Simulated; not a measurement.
**Property card for TeO2**

Method: DFT PBE, scalar-relativistic, plane waves, PAW.

Plane waves to 420 eV, a k mesh through Γ of 8×8×6 on the computed 3-atom cell and Gaussian smearing (0.01 eV); no spin polarisation.

The structure is relaxed at this level of theory with its symmetry kept, and needn't be the ground state of this composition.

```cif
data_structure
_symmetry_space_group_name_H-M 'Cmmm'
_symmetry_Int_Tables_number 65
_cell_length_a 6.2889
_cell_length_b 7.2788
_cell_length_c 5.9590
_cell_angle_alpha 90.000
_cell_angle_beta 90.000
_cell_angle_gamma 90.000
_cell_volume 272.77
loop_
_atom_site_label
_atom_site_type_symbol
_atom_site_symmetry_multiplicity
_atom_site_Wyckoff_symbol
_atom_site_fract_x
_atom_site_fract_y
_atom_site_fract_z
_atom_site_occupancy
Te1 Te 2 d 0.00000 0.00000 0.50000 1
O1 O 4 j 0.50000 0.75988 0.50000 1
```

| Property | Result |
| --- | --- |
| Space group | Cmmm (No. 65) |
| Volume per atom | 45.46 Å³ |
| Formation energy from the elements' standard states (uncorrected) | +0.386 eV/atom |
| Kohn–Sham band gap | 0.25 eV |
| Orbital (Löwdin) character of the top 1 eV of the valence band | O 2p 77 %, Te 5s 17 %, unprojected 5 % |
| Orbital (Löwdin) character of the lowest 1 eV of the conduction band | Te 5p 53 %, O 2p 46 % |
| Bader charge by site (e) | Te (1 in the cell) 1.73, O (2 in the cell) -0.87 |

Spin-orbit coupling is left out, which matters for the bands of heavy elements. The cell holds layers, chains or molecules and no dispersion correction was added, so their binding is poorly described.

The cell was found from a structure generator's guess, not taken from experiment. Kohn–Sham gaps at this level usually fall short of measured ones. Löwdin shares on free-atom orbitals overweight diffuse shells in the empty bands.

Wall time of the runs with 3 atoms in the input, where recorded: PBE single point, 48 s; PBE cell relaxation, 49 s. They ran on one thread of AMD EPYC 7B13 (Zen 3). Launch command: `dft run input.yaml --threads 1 --pin off --max-ram 2048MiB --backend cpu --events-out ev --progress --plain --runs-dir out`. Each time covers all that its run computed. The hosts were shared, and the program was a development build.
